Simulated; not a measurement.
# TiSe: single point with PBE

The system is TiSe.

```
CELL_PARAMETERS angstrom
3.40340 0.00000 0.00000
0.00000 3.40340 0.00000
0.00000 0.00000 3.40340
ATOMIC_POSITIONS crystal
Ti 0.00000 0.00000 0.00000
Se 0.50000 0.50000 0.50000
```

The cell comes from a database or a generator and needn't be the stable form of this composition.

```json
{
 "Program": "unnamed code",
 "Task": "single point",
 "Functional": "PBE",
 "Potentials or basis": "all-electron LAPW, scalar-relativistic",
 "Cutoff": "197 eV (chosen from the basis error)",
 "Basis error allowed": "0.001 eV/atom",
 "k mesh": "6 × 6 × 6",
 "Occupations": "gaussian, width 0.05 eV",
 "Spin": "collinear spin, ferromagnetic start",
 "Starting moments": "[2.0, 0.0] μB",
 "Fixed moment": "2 μB"
}
```

```
Pressure        : -8.5 GPa
Absolute moment : 2.20 μB per cell
Site moments    : Ti +1.82; Se -0.07 μB
```

It took 18 s on 1 thread of Arm Neoverse N1 (shared host), peak memory 0.32 GiB.

Caveat: the k mesh is thin for a metal, which can move the energy by tens of meV per atom; the total moment is fixed, so each spin has its own Fermi level.
